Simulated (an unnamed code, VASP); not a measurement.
**One calculation of Ir, two programs**

File INCAR:

```
SYSTEM = Ir
PREC = Accurate
ENCUT = 600
EDIFF = 1E-7
ISMEAR = 0
SIGMA = 0.1
LREAL = .FALSE.
LASPH = .TRUE.
NELM = 80
ALGO = Normal
ISIF = 3
LWAVE = .FALSE.
LCHARG = .FALSE.
GGA = PS
IBRION = 2
NSW = 90
EDIFFG = -0.04
```

Contents of KPOINTS:

```
regular mesh
0
G
  6 6 6
  0 0 0
```

The input POSCAR:

```
Ir
1.0
    0.0000000000      2.5380291931      2.5380291931
    2.5380291931      0.0000000000      2.5380291931
    2.5380291931      2.5380291931      0.0000000000
Ir
2
Direct
    0.5000000000      0.5000000000      0.5000000000
    0.7500000000      0.7500000000      0.7500000000
```

Input for the unnamed code:

```yaml
crystal:
  lattice:
    - [0.0, 2.5380291931, 2.5380291931]
    - [2.5380291931, 0.0, 2.5380291931]
    - [2.5380291931, 2.5380291931, 0.0]
  atoms:
    - { symbol: Ir, position: [0.5, 0.5, 0.5] }
    - { symbol: Ir, position: [0.75, 0.75, 0.75] }
basis:
  ecutwfc: 420
kpoints:
  mp_grid: { grid: [6, 6, 6] }
hamiltonian:
  xc: pbesol
scf:
  occupations: { method: gaussian, width: 0.1 }
  lower_state_search: "off"
output:
  forces: true
  stress: true
  eigenvalues: true
relax:
  adjacent_minimum: "off"
  f_tol: 0.04
  max_steps: 70
  cell: { stress_tol: 0.4 }
```

Alike in both runs: task relaxation of cell and atoms; functional PBEsol; k mesh 6 × 6 × 6; occupations gaussian, width 0.1 eV; no spin polarisation.

|  | VASP | unnamed code |
| --- | --- | --- |
| version | VASP 6.6.1 | unnamed code |
| potentials or method | VASP PAW PBE potentials, release 64 (Ir) | scalar-relativistic, plane waves, PAW |
| plane-wave cutoff (eV) | 600 | 420 |
| valence electrons in the cell | 18 | 34 |

|  | VASP | unnamed code | unnamed code less VASP |
| --- | --- | --- | --- |
| gap on the k mesh at the Fermi level, each at its own relaxed structure (eV) | none | none | - |
| relaxed volume (Å³/atom) | 20.88 | 20.90 | +0.022 |
| relaxed cell length with the largest relative difference (Å) | 3.894 | 3.895 | +0.0013 |
| energy change over the relaxation (meV/atom) | -974 | -1019 | -44.9 |

A gap of «none» marks a metal or a gap that the smearing closes. The two sets of potentials don't hold the same shells in valence.

Caveats: the volume moved by over 15 % (VASP); the PAW data sets were made with another functional, which shifts forces and pressure a little (VASP). Spin-orbit coupling is left out, which matters for the levels of Ir.
